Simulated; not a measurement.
# TaN/BP/HfB2: conductance for both polarities, part 3 of 6

Aim: does the conductance of TaN/BP/HfB2 change when the barrier's polarity is reversed? The lower electrode is TaN rock salt(111), the upper one HfB2 AlB2(0001); the barrier is BP zinc blende(111) (whole bilayers). In the first transport cell, after relaxation, the nearest pair of electrode and barrier is Ta–P at 2.54 Å, along the normal, at the lower face and Hf–B at 2.43 Å, along the normal, at the upper one. All share a net of side 3.171 Å, which strains the lower electrode by +1.5 %, the upper one by +0.7 % and the barrier by -1.4 %, against typed lattice constants near PBE's. The first steps treat the bulk electrodes alone.

PBE DFT, plane waves, PAW files (the session's first sound run).

So far. Step 4 (Relaxing the interfaces, box 39.1 Å, polarity P face on …): The largest force component on a free atom ends at 0.022 eV/Å. The work functions of the outer faces are 5.86 and 6.01 eV.

### Step 5. Transmission over a wide range of energy, polarity P face on the lower electrode, gap between the electrodes 13.51 Å

This step: PBE DFT, plane waves, PAW files; ballistic transmission by layer matching between semi-infinite leads.

System of this step: TaN/BP/HfB2. The cell holds 45 atoms: 8 Ta, 7 N, 4 P, 18 B and 8 Hf. Its edges and angles: a = 3.171 Å, b = 3.171 Å, c = 69.314 Å, α = 90.0°, β = 90.0°, γ = 120.0°. Regions: left electrode, 15 atoms (8 Ta and 7 N); barrier, 8 atoms (4 P and 4 B); right electrode, 22 atoms (8 Hf and 14 B). Vacuum lies along c.

The relaxed core is set between ideal electrode layers (this cell holds 8 atomic planes between the electrodes; where that differs from the relaxed slab, whole periods were copied in or cut out without a new relaxation), which the solver continues as semi-infinite leads. A wide energy window on a coarse mesh (12×12) shows where the Fermi level lies against the barrier's bands; the projected density of states shows how far the metals' states reach in.

input.yaml

```yaml
crystal:
  lattice:
    - [3.171, 0.0, 0.0]
    - [-1.5855, 2.7461665554, 0.0]
    - [0.0, 0.0, 69.3139002744]
  atoms:
    - { symbol: Ta, position: [0.33333333, 0.66666667, 0.1009898443] }
    - { symbol: "N", position: [0.66666667, 0.33333333, 0.119024294] }
    - { symbol: Ta, position: [0.0, 0.0, 0.1370587437] }
    - { symbol: "N", position: [0.33333333, 0.66666667, 0.1550931934] }
    - { symbol: Ta, position: [0.66666667, 0.33333333, 0.173127643] }
    - { symbol: "N", position: [0.0, 0.0, 0.1911620927] }
    - { symbol: Ta, position: [0.33333333, 0.66666667, 0.2091965424] }
    - { symbol: "N", position: [0.66666667, 0.33333333, 0.227230992] }
    - { symbol: Ta, position: [0.0, 0.0, 0.2452654417] }
    - { symbol: "N", position: [0.33333333, 0.66666667, 0.2632998914] }
    - { symbol: Ta, position: [0.66666667, 0.33333333, 0.281334341] }
    - { symbol: "N", position: [0.0, 0.0, 0.2993687907] }
    - { symbol: Ta, position: [0.33333333, 0.66666667, 0.3174032404] }
    - { symbol: "N", position: [0.66666667, 0.33333333, 0.33543769] }
    - { symbol: Ta, position: [0.0, 0.0, 0.3534709437] }
    - { symbol: P, position: [0.0, 0.0, 0.3901772303] }
    - { symbol: B, position: [0.33333333, 0.66666667, 0.4004508003] }
    - { symbol: P, position: [0.33333333, 0.66666667, 0.428841017] }
    - { symbol: B, position: [0.66666667, 0.33333333, 0.4384613964] }
    - { symbol: P, position: [0.66666667, 0.33333333, 0.4670409819] }
    - { symbol: B, position: [0.0, 0.0, 0.4762302975] }
    - { symbol: P, position: [0.0, 0.0, 0.5054283297] }
    - { symbol: B, position: [0.33333333, 0.66666667, 0.5132413121] }
    - { symbol: Hf, position: [0.33333333, 0.66666667, 0.5483160105] }
    - { symbol: B, position: [0.66666667, 0.33333333, 0.5733305989] }
    - { symbol: B, position: [0.0, 0.0, 0.5733305989] }
    - { symbol: Hf, position: [0.33333333, 0.66666667, 0.5983828725] }
    - { symbol: B, position: [0.66666667, 0.33333333, 0.6234351461] }
    - { symbol: B, position: [0.0, 0.0, 0.6234351461] }
    - { symbol: Hf, position: [0.33333333, 0.66666667, 0.6484874197] }
    - { symbol: B, position: [0.66666667, 0.33333333, 0.6735396933] }
    - { symbol: B, position: [0.0, 0.0, 0.6735396933] }
    - { symbol: Hf, position: [0.33333333, 0.66666667, 0.6985919669] }
    - { symbol: B, position: [0.66666667, 0.33333333, 0.7236442405] }
    - { symbol: B, position: [0.0, 0.0, 0.7236442405] }
    - { symbol: Hf, position: [0.33333333, 0.66666667, 0.7486965141] }
    - { symbol: B, position: [0.66666667, 0.33333333, 0.7737487877] }
    - { symbol: B, position: [0.0, 0.0, 0.7737487877] }
    - { symbol: Hf, position: [0.33333333, 0.66666667, 0.7988010613] }
    - { symbol: B, position: [0.66666667, 0.33333333, 0.8238533349] }
    - { symbol: B, position: [0.0, 0.0, 0.8238533349] }
    - { symbol: Hf, position: [0.33333333, 0.66666667, 0.8489056085] }
    - { symbol: B, position: [0.66666667, 0.33333333, 0.8739578821] }
    - { symbol: B, position: [0.0, 0.0, 0.8739578821] }
    - { symbol: Hf, position: [0.33333333, 0.66666667, 0.8990101557] }
kpoints:
  mp_grid: { grid: [12, 12, 1] }
scf:
  occupations: { method: fermi_dirac, width: 0.1 }
  max_iter: 150
hamiltonian:
  xc: pbe
output:
  transmission:
    kmesh: [12, 12]
    e_range: [-2, 3]
    de: 0.1
    leads: [[6, 8], [33, 36]]
  dos: { projected: true, e_range: [-6, 5], de: 0.05 }
  write_potential: true
  write_density: true
  volumetric_format: npy
  elf: true
```

The run is started by

```bash
$ dft run input.yaml --threads 4 --pin off --max-ram 12288MiB --backend cpu --events-out ev --progress --plain --runs-dir out
```

Numbers of over 12 decimals in the logs are rounded to 6 here.

What it wrote:

```text
[...]
Crystal: 45 atoms, lattice volume = 603.592 Å³
Basis set: ecut = 420 eV, 11787 PW (Γ)
Bands: 256, of which v1, the nominal top of the filled ones, is band 211 counted from 1 (210 counted from 0)
Symmetry: 6 space group operations
[...]
k-points: 19 of 144 (time reversal used)
[...]
SCF iter   1: F=—  HF=-213778.712862 eV  |F-HF|=—  |Δ(HF+E_count)|=         —  Δρ=8.68e-3  dr2=6.57e1  ethr=1.77e-3  ⟨swp⟩=8.4  Hψ=24627  notcnv=0  defer=68
[...]
SCF iter  11: F=-213778.115060 eV  HF=-213778.115060 eV  |F-HF|=7.68e-8  |Δ(HF+E_count)|=   1.69e-9  Δρ=1.56e-6  dr2=9.68e-8  ethr=2.38e-11  ⟨swp⟩=16.4  Hψ=18976  notcnv=0
SCF 1 converged in 11 iterations: F = -213778.115060 eV  dr2 = 9.68e-8
[...]
transmission: 111 of 1102 steps passed
transmission: 223 of 1102 steps passed
[...]
transmission: 1102 of 1102 steps passed
WARN: The output density's exchange-correlation potential varies sharply where the density is thin. Do not read a vacuum level from v_tot or v_xc, or from such a field of the output density. On a cell that repeats whose density bears no net charge and no dipole along the vacuum's axis use v_es (v_loc + v_h of the components); under efield.dipole_correction with no amplitude use v_es + v_field, which holds any externa [...]
SCF converged after 11 iterations
Free energy (F): -213778.115060 eV
[...]
Internal energy: -213777.692988 eV  (E = F + TS)
E sigma→0 (E₀):  -213777.904024 eV
Entropy (-TS):   -0.422072 eV (-9.379 meV/atom)
Fermi energy:    14.275900 eV
[...]
--- Band table (eV; the first three rows and the last of 19) ---
  k-point 0: bands = [... 207 lower, 13.9247, 14.1403, 14.3414, 14.4271, 14.4271, 14.5196, 14.5196, 14.5368, ... 41 higher]
  k-point 1: bands = [... 207 lower, 13.9638, 14.0242, 14.1522, 14.2709, 14.3587, 14.3891, 14.4613, 14.5729, ... 41 higher]
  k-point 2: bands = [... 207 lower, 13.7934, 13.7974, 13.8606, 13.8852, 14.0840, 14.1109, 14.2511, 14.3576, ... 41 higher]
  k-point 18: bands = [... 207 lower, 13.9476, 13.9559, 14.2455, 14.4392, 14.4580, 14.4580, 14.6003, 14.6317, ... 41 higher]
--- Transmission ---
  basis      : 85 plane waves across, 58 finite elements along
  points     : 19, standing for a mesh of 12 x 12
  energies   : 51 from -2.000000 to 3.000000 eV about the Fermi level, 0.100000 eV apart; the leads are filled to 0.000000 eV, and channels, transmission and decay are at 0.000000 eV
  crystal 0  : Ta1N1, at the sites [6, 8], period 2.5001 Å, over 18.75 Å; its Hamiltonian steps by up to 43.8 meV: too much for a lead, lay more layers or, if its atoms are ordered, name the step of that order
    offset         : up to 0.0000 Å between an atom of the period and one for which it stands
    channels       : 1.875000e0 a spin
    conductance    : none, the energies end too early or step too widely for 300 K: set another output.transmission.e_range or a lower de, or, where they end at an eighth of basis.ecutwfc, a higher one
  crystal 1  : Hf1B2, at the sites [33, 36], period 3.4729 Å, over 25.47 Å; its Hamiltonian steps by up to 33.4 meV: too much for a lead, lay more layers or, if its atoms are ordered, name the step of that order
[...]
channels       : 3.402778e-1 a spin
[...]
slowest decay  : 0.0882 /Å at (0.2500, 0.1667)
  junction   : crystal 0 to crystal 1, 16.89 to 46.86 Å
    transmission   : 3.388023e-3 a spin
[...]
```

Run time: 5.6 min. Hardware: 4 threads of Arm Neoverse V1, shared host; peak memory 5.2 GiB.

This run has no spin polarisation although its electron count is odd.

Numbers from this step:

```yaml
free_energy: -213778.1151 eV
fermi_energy: 14.28 eV
level_to_which_the_leads_are_filled: 0 eV from the Fermi level
transmission_at_the_fermi_level_a_spin_zone_mean: 0.003388
channels_of_the_lower_lead: 1.875
channels_of_the_upper_lead: 0.3403
potential_step_in_the_lower_lead: 43.8 meV
potential_step_in_the_upper_lead: 33.4 meV
```

One spin. The transmission, zone mean by energy, zero at the Fermi level:

```
energy (eV)  transmission, zone mean
      -2.00                   0.0312
      -1.80                    0.122
      -1.70                   0.0563
      -1.50                   0.0453
      -1.40                   0.0772
      -1.30                   0.0475
      -1.10                   0.0190
      -1.00                   0.0419
      -0.80                   0.0118
      -0.60                  0.00206
      -0.40                  0.00501
      -0.30                  0.00487
      -0.10                  0.00864
       0.00                  0.00339
       0.10                   0.0313
       0.20                   0.0175
       0.40                  0.00458
       0.60                  0.00759
       0.80                  0.00185
       0.90                  0.00173
       1.10                  0.00165
       1.30                  0.00159
       1.40                  0.00158
       1.60                  0.00205
       1.80                  0.00276
       2.00                  0.00715
       2.10                   0.0280
       2.30                   0.0432
       2.50                   0.0129
       2.70                    0.124
       2.80                   0.0438
       2.90                    0.103
       3.00                   0.0887
```

One spin. Open channels, zone mean against energy, zero at the Fermi level:

```
energy (eV)  lower lead  upper lead
      -2.00        1.16       0.896
      -1.90        1.24       0.812
      -1.70        1.33       0.854
      -1.60        1.29       0.604
      -1.50        1.33       0.521
      -1.30        1.42       0.646
      -1.20         1.5       0.632
      -1.10        1.42       0.632
      -0.90        1.67       0.632
      -0.80        1.71       0.465
      -0.60        1.71       0.174
      -0.50        1.71       0.215
      -0.40        1.75       0.257
      -0.20        1.92       0.340
      -0.10        1.88       0.340
       0.00        1.88       0.340
       0.20        1.97       0.354
       0.30        1.97       0.521
       0.40        1.72       0.521
       0.60        2.10       0.688
       0.70        2.22       0.688
       0.80        2.51       0.771
       1.00        2.51        1.08
       1.10        2.47        1.08
       1.20        2.64        1.12
       1.40        2.94        1.41
       1.50        3.12        1.58
       1.60        3.35        1.62
       1.80        3.44        1.69
       1.90        3.56        1.69
       2.10        3.60        1.69
       2.20        3.48        1.83
       2.30        3.35        1.75
       2.50        2.71        1.70
       2.60        2.75        1.70
       2.70        2.42        1.85
       2.90        2.42        2.01
       3.00        2.58        2.01
```

Transmission over k1 and k2. At 0.0000 eV from the Fermi level.

Values, 12 rows by 12 columns:
```
0.0000 0.0000 0.0000 0.0000 0.0000 0.0000 0.0000 0.0000 0.0003 0.0000 0.0000 0.0003
0.0004 0.0000 0.0000 0.0000 0.0021 0.0000 0.0000 0.0000 0.0004 0.0000 0.0000 0.0000
0.0000 0.0000 0.0000 0.0000 0.0000 0.0000 0.0000 0.0000 0.0000 0.0000 0.0000 0.0000
0.0004 0.0000 0.0021 0.0000 0.0000 0.0577 0.0000 0.0000 0.0021 0.0000 0.0004 0.0003
0.0000 0.0000 0.0000 0.0000 0.0577 0.0152 0.0152 0.0577 0.0000 0.0000 0.0000 0.0000
0.0000 0.0000 0.0000 0.0000 0.0000 0.0152 0.0313 0.0152 0.0000 0.0000 0.0000 0.0000
0.0000 0.0000 0.0000 0.0000 0.0000 0.0577 0.0152 0.0152 0.0577 0.0000 0.0000 0.0000
0.0004 0.0003 0.0004 0.0000 0.0021 0.0000 0.0000 0.0577 0.0000 0.0000 0.0021 0.0000
0.0000 0.0000 0.0000 0.0000 0.0000 0.0000 0.0000 0.0000 0.0000 0.0000 0.0000 0.0000
0.0004 0.0000 0.0000 0.0000 0.0004 0.0000 0.0000 0.0000 0.0021 0.0000 0.0000 0.0000
0.0000 0.0003 0.0000 0.0000 0.0003 0.0000 0.0000 0.0000 0.0000 0.0000 0.0000 0.0000
0.0000 0.0000 0.0004 0.0000 0.0004 0.0000 0.0000 0.0000 0.0004 0.0000 0.0004 0.0000
```
Columns: k1 (b1) from -0.5 to 0.417; rows upwards: k2 (b2) from -0.5 to 0.417.

Open channels of the lower lead over k1 and k2. At 0.0000 eV from the Fermi level.

Values, 12 rows by 12 columns:
```
1.00 1.00 2.00 1.00 1.00 2.00 1.00 1.00 1.00 2.00 2.00 1.00
1.00 2.00 2.00 2.00 1.00 2.00 2.00 2.00 1.00 2.00 3.00 2.00
2.00 1.00 2.00 3.00 3.00 3.00 3.00 2.00 1.00 2.00 2.00 2.00
1.00 1.00 1.00 3.00 3.00 3.00 3.00 3.00 1.00 1.00 1.00 1.00
1.00 2.00 2.00 3.00 3.00 3.00 3.00 3.00 3.00 2.00 2.00 1.00
1.00 1.00 2.00 3.00 3.00 3.00 3.00 3.00 3.00 3.00 2.00 1.00
1.00 1.00 2.00 2.00 3.00 3.00 3.00 3.00 3.00 3.00 2.00 2.00
1.00 1.00 1.00 1.00 1.00 3.00 3.00 3.00 3.00 3.00 1.00 1.00
2.00 2.00 2.00 2.00 1.00 2.00 3.00 3.00 3.00 3.00 2.00 1.00
1.00 2.00 3.00 2.00 1.00 2.00 2.00 2.00 1.00 2.00 2.00 2.00
1.00 1.00 2.00 2.00 1.00 1.00 1.00 2.00 1.00 1.00 2.00 1.00
1.00 1.00 1.00 2.00 1.00 1.00 1.00 1.00 1.00 2.00 1.00 1.00
```
Columns: k1 (b1) from -0.5 to 0.417; rows upwards: k2 (b2) from -0.5 to 0.417.

Open channels of the upper lead over k1 and k2. At 0.0000 eV from the Fermi level.

Ten even steps from '0' (0.00) to '9' (2.00):
```
000000005005
500090005000
000000000000
509009009055
000095590000
000005550000
000009559000
555090090090
000000000000
500050009000
050050000000
005050005050
```
Columns: k1 (b1) from -0.5 to 0.417; rows upwards: k2 (b2) from -0.5 to 0.417.

Projected DOS an atom over height of the atomic layer and energy from the Fermi level. Layers: Ta N Ta N Ta N Ta N Ta N Ta N Ta N Ta P B P B P B P B Hf B2 Hf B2 Hf B2 Hf B2 Hf B2 Hf B2 Hf B2 Hf; projections on atoms miss part of the total, and the computed bands can run out at the top of the range; a column is the mean of 3 neighbouring layers, the last of those left over.

Values in states/eV, 22 rows by 13 columns, each cell a mean:
```
0.27 0.22 0.29 0.21 0.28 0.09 0.12 0.13 0.15 0.25 0.15 0.27 0.16
0.45 0.30 0.39 0.31 0.59 0.21 0.21 0.27 0.28 0.51 0.32 0.45 0.25
0.55 0.32 0.45 0.33 0.80 0.25 0.24 0.35 0.28 0.52 0.32 0.51 0.40
0.69 0.57 0.96 0.54 0.73 0.23 0.29 0.45 0.36 0.58 0.36 0.62 0.56
0.93 0.70 1.06 0.71 0.86 0.14 0.21 0.34 0.37 0.58 0.36 0.57 0.65
1.20 0.78 1.14 0.71 1.04 0.07 0.09 0.24 0.33 0.52 0.35 0.50 0.81
1.25 0.67 1.10 0.70 1.04 0.04 0.02 0.21 0.31 0.52 0.35 0.46 0.59
1.01 0.48 0.87 0.53 0.80 0.03 0.01 0.18 0.25 0.44 0.30 0.42 0.54
0.84 0.40 0.68 0.38 0.64 0.03 0.06 0.51 0.15 0.25 0.19 0.23 0.31
0.66 0.33 0.58 0.33 0.54 0.06 0.11 0.60 0.13 0.18 0.09 0.13 0.79
0.67 0.32 0.43 0.33 0.69 0.17 0.19 0.38 0.08 0.10 0.06 0.15 0.82
0.71 0.33 0.44 0.32 0.64 0.18 0.19 0.70 0.14 0.22 0.13 0.22 0.42
0.57 0.22 0.35 0.21 0.44 0.36 0.21 0.33 0.17 0.23 0.16 0.24 0.34
0.54 0.22 0.32 0.23 0.50 0.70 0.39 0.45 0.32 0.39 0.25 0.46 0.58
0.32 0.16 0.27 0.15 0.33 0.50 0.31 0.42 0.35 0.45 0.32 0.47 0.45
0.26 0.15 0.20 0.15 0.28 0.46 0.53 0.47 0.49 0.58 0.49 0.56 0.41
0.14 0.12 0.13 0.11 0.18 0.46 0.54 0.44 0.52 0.53 0.54 0.55 0.42
0.08 0.09 0.10 0.09 0.12 0.47 0.52 0.49 0.65 0.71 0.70 0.65 0.46
0.04 0.07 0.07 0.07 0.08 0.52 0.48 0.41 0.44 0.41 0.44 0.40 0.37
0.08 0.18 0.16 0.19 0.11 0.36 0.36 0.33 0.40 0.35 0.38 0.36 0.31
0.27 0.44 0.28 0.45 0.32 0.37 0.40 0.32 0.37 0.34 0.39 0.33 0.31
0.60 0.65 0.53 0.64 0.68 0.27 0.26 0.27 0.25 0.22 0.25 0.21 0.20
```
Columns: height of the atomic layer (Å) from 8.25 to 61.5 (not evenly spaced); rows upwards: energy from the Fermi level (eV) from -6 to 5.

Electrostatic potential energy in the ca plane at fractional y = 0.667, with atoms of Ta and N and B and P and Hf within 0.2 Å of it. With pseudopotentials it is smooth inside the atoms' cores, unlike the true potential.

Values in eV, 5 rows by 16 columns, each cell a mean:
```
 -3  11  11  12   5  -1  14   8  13  17  14  14  11   7  14   7
  3  10   1   7   8   5  15  12  12  15   8  14  13  10  16  11
 12   6 -34 -11  13  14  17  13 -18   2 -33   8  16  16  17   8
 13   5 -41 -17  14  16  18  11 -32  -3 -43   5  17  17  18   4
  7  10 -10   2  11   9  16  13   7  12  -2  13  15  13  16  12
```
Columns run along c (16.0 Å, from fractional 0.28 to 0.51 of the cell; values clipped at the 3rd and 97th percentile), rows up along a (3.2 Å). Atoms in or near the plane, at fractional coordinates: Ta at (0.32, 0.33), B at (0.40, 0.33), P at (0.43, 0.33).

Valence density in the ca plane at fractional y = 0.667, with atoms of Ta and N and B and P and Hf within 0.2 Å of it. It is the smooth field of the valence electrons, not physical close to the nuclei.

Values in e/Å³, 5 rows by 16 columns, each cell a mean:
```
 0  0  0  1  1  0  0  0  0  0  0  1  0  0  1  0
 0  0  0  0  0  0  0  0  0  1  0  0  1  0  0  0
 1  1  0  0  0  0  1  1  2 12  1  0 10  4  0  3
 1  0  0  0  0  0  1  1  3 18  1  0 15  7  0  4
 0  1  0  0  0  0  1  0  1  2  0  0  2  1  0  1
```
Columns run along c (16.0 Å, from fractional 0.42 to 0.65 of the cell), rows up along a (3.2 Å). Atoms in or near the plane, at fractional coordinates: P at (0.43, 0.33), B at (0.51, 0.33), Hf at (0.55, 0.33), Hf at (0.60, 0.33).

ELF in the ca plane at fractional y = 0.667, with atoms of Ta and N and B and P and Hf within 0.2 Å of it. It is the smooth field of the valence electrons, not physical close to the nuclei.

Ten even steps from '0' (0.02) to '9' (0.93), each cell a mean:
```
02466433589985345665311112236888631125788752
01465434589985345665211112246888642125788753
35788522368863236887541012213676312212566521
77578620123320025776772267731232137762133215
96014520000000014411683588872111178885011148
96003520000000014400683588872111278885011148
87468620012210025765772268741232147862133126
45788622357752136887541023213565312321466421
```
Columns run along c (16.0 Å, from fractional 0.42 to 0.65 of the cell), rows up along a (3.2 Å). Atoms in or near the plane, at fractional coordinates: P at (0.43, 0.33), B at (0.51, 0.33), Hf at (0.55, 0.33), Hf at (0.60, 0.33).

At the Fermi level the transmission is 0.0034, as a zone mean for one spin on this coarse mesh. At the Fermi level the layers of this cell's barrier hold from 0.077 to 0.28 states an eV and atom: none is empty there, through tails of the electrodes' states or through bands of its own. In the worse lead the potential repeats within 44 meV, which the program flags as too much for a lead, so G carries that doubt.

(Part 3 of 6 ends here.)

[Logs are printed without paths, hosts, clocks, repeated set-up lines and the standing remarks that a program may print on its own settings, such as how far it seeks lower states.]

[Hosts, paths, dates, database ids (printed as entryN), source tags and the programs' standing remarks are cut or masked in the printed files.]
